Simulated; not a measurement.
Run, LaAgGe₂

The input, for the program (plane waves, PAW):

```yaml
crystal:
  lattice:
    - [4.06993076, 0.0046919, -0.00944158]
    - [0.0046919, 4.07908639, -0.01736869]
    - [-0.02336383, -0.04298132, 10.00466072]
  atoms:
    - { symbol: Ag, position: [0.734691, 0.229697, 0.007552] }
    - { symbol: Ag, position: [0.1916, 0.774339, 0.967804] }
    - { symbol: La, position: [0.279587, 0.194184, 0.760732] }
    - { symbol: La, position: [0.728753, 0.78672, 0.22055] }
    - { symbol: Ge, position: [0.28735, 0.185037, 0.322091] }
    - { symbol: Ge, position: [0.728168, 0.745039, 0.686956] }
    - { symbol: Ge, position: [0.76112, 0.229214, 0.502741] }
    - { symbol: Ge, position: [0.226681, 0.796724, 0.472795] }
kpoints:
  mp_grid: { grid: [5, 5, 2], shift: [0.5, 0.5, 0.5] }
magnetization:
  spin_polarized: false
scf:
  occupations: { method: fermi_dirac, width: 0.0115 }
  lower_state_search: "off"
  max_iter: 200
hamiltonian:
  pseudopotentials: { kind: paw }
  xc: r2scan
basis:
  ecutwfc: 500
  fft_grid_basis: typed
output:
  forces: true
  stress: true
  eigenvalues: true
  populations: true
  elf: true
  write_potential: true
  volumetric_format: npy
  dos:
    e_range: [-12, 8]
    de: 0.05
    projected: { site_lists: { Ag: [Ag], Ge: [Ge], La: [La] } }
checkpoint:
  read: saved_state
```

The run starts from an earlier solution of this cell. 

Excerpt of what it printed:

```
La: projections on atomic orbitals take those of the free atom [Kr 4d10] 4f0 5s2 5p6 5d1 6s2, of charge +0.00 (hamiltonian.pseudopotentials.projection_atoms); the dataset's partial waves leave at most 1.9e-5 of an orbital's norm unspanned inside its sphere
Pseudopotentials: kind: paw
Pseudopotential: Ag, paw, valence charge 19, recommended cutoff 500 eV (meta_gga), Ag.paw
Pseudopotential: La, paw, valence charge 11, recommended cutoff 500 eV (meta_gga), La.paw
Pseudopotential: Ge, paw, valence charge 14, recommended cutoff 500 eV (meta_gga), Ge.paw
Functional definition: r2SCAN
  exchange = r2scan_x(k0 = k0, k1 = k1, a1 = a1)
  correlation = r2scan_c
Crystal: 8 atoms, lattice volume = 166.089 Å³
Basis set: ecut = 500 eV, 4251 PW (Γ), exchange–correlation on 120×120×300 points (64 copies of the dense FFT grid, shifted against one another)
Bands: 70, of which v1, the nominal top of the filled ones, is band 58 counted from 1 (57 counted from 0)
Symmetry: 1 space group operations
Space group: P1 (ITA 1), of the structure as read, at distance tolerance 5.5e-5 Å
k-points: 25 of 50 (time reversal used)
Initial density: read from a saved state, or passed on in memory by an earlier SCF of this step, an earlier step, the calling program or the single point that the run made first
Functional: x = r2scan, c = r2scan; τ floored in thin density (d = 2e-4 eV/Å³)
SCF iter   1: F=-44947.3867 eV  Δρ=8.16e-4  dr2=6.90e-4  dr2_τ=3.43e-4
SCF iter   2: F=-44947.3871 eV  Δρ=4.58e-4  dr2=2.09e-4  dr2_τ=3.16e-5
SCF iter   3: F=-44947.3872 eV  Δρ=9.36e-5  dr2=2.12e-5  dr2_τ=6.42e-7
SCF iter   4: F=-44947.3871 eV  Δρ=4.71e-5  dr2=4.14e-6  dr2_τ=1.93e-7
SCF iter   5: F=-44947.3871 eV  Δρ=1.89e-5  dr2=7.05e-7  dr2_τ=2.61e-8
SCF iter   6: F=-44947.3871 eV  Δρ=8.03e-6  dr2=1.20e-7  dr2_τ=4.80e-9
SCF iter   7: F=-44947.3871 eV  Δρ=4.50e-6  dr2=4.40e-8  dr2_τ=2.38e-9
Free energy (F): -44947.3871 eV
Harris-Foulkes:  -44947.3871 eV  (|F-HF|=2.18e-8)
Internal energy: -44947.3842 eV  (E = F + TS)
E sigma→0 (E₀):  -44947.3857 eV
Entropy (-TS):   -0.0028 eV (-0.352 meV/atom)
Fermi energy:    13.8737 eV
--- Per-component energies (eV) ---
  E_band       = -1046.9695
  E_kinetic    = 1906.4097
  E_local      = -15343.3144  (includes V_loc(G=0)·N_el)
  E_nonlocal   = 2021.4888
  E_hartree    = 6847.7455
  E_xc         = -908.1760
  E_vxc        = -1134.8901  (∫ρ·V_xc dr)
  E_paw        = -26845.9569  (= ΣΔE_a)
  E_vpaw       = -2263.4959  (= ΣTr[D̂ρ^β])
  E_aug_tail   = 0.0002  (compensation charges beyond the density's cutoff)
  E_vtau       = 71.3267  (kinetic-family band-sum trace: ∫τ·v_τ [+ j·A + Jᵃ·Aᵃ] dr)
  E_ewald      = -12620.3564
  E_core_change = -5.2247  (= ΣΔE_core)
  E_smearing   = -0.0028  (= −TS)
--- Forces (eV/Å), atoms counted from 1 ---
  atom   1  Ag    -0.2888     1.0991    -0.8198
  atom   2  Ag     0.3043    -1.3436     1.1132
  atom   3  La    -1.1196     1.9805    -1.0821
  atom   4  La     1.2311    -2.6535     0.1947
  atom   5  Ge    -1.0833     4.6744    -1.8233
  atom   6  Ge     1.1504    -1.3416     0.0684
  atom   7  Ge     0.1080     0.5625    -0.3299
  atom   8  Ge    -0.3020    -2.9779     2.6787
--- Stress (GPa, compression-positive) ---
       12.9086      -2.1936      -3.5571
       -2.1936      18.5138      -3.1955
       -3.5571      -3.1955      13.5973
  P = ⅓ Tr σ = 15.0066 GPa (150.066 kbar)
```

Origin: a known structure type with other elements, at an estimated volume, so it need not be a known compound. Caveats: the k mesh is coarse if the cell is a metal; atoms or cell far from equilibrium; f levels without a U or exact exchange are poorly placed.

Cost: the run behind this (8 atoms in its input) took 48 s of wall time on one thread (processor not recorded). The program was a development build.
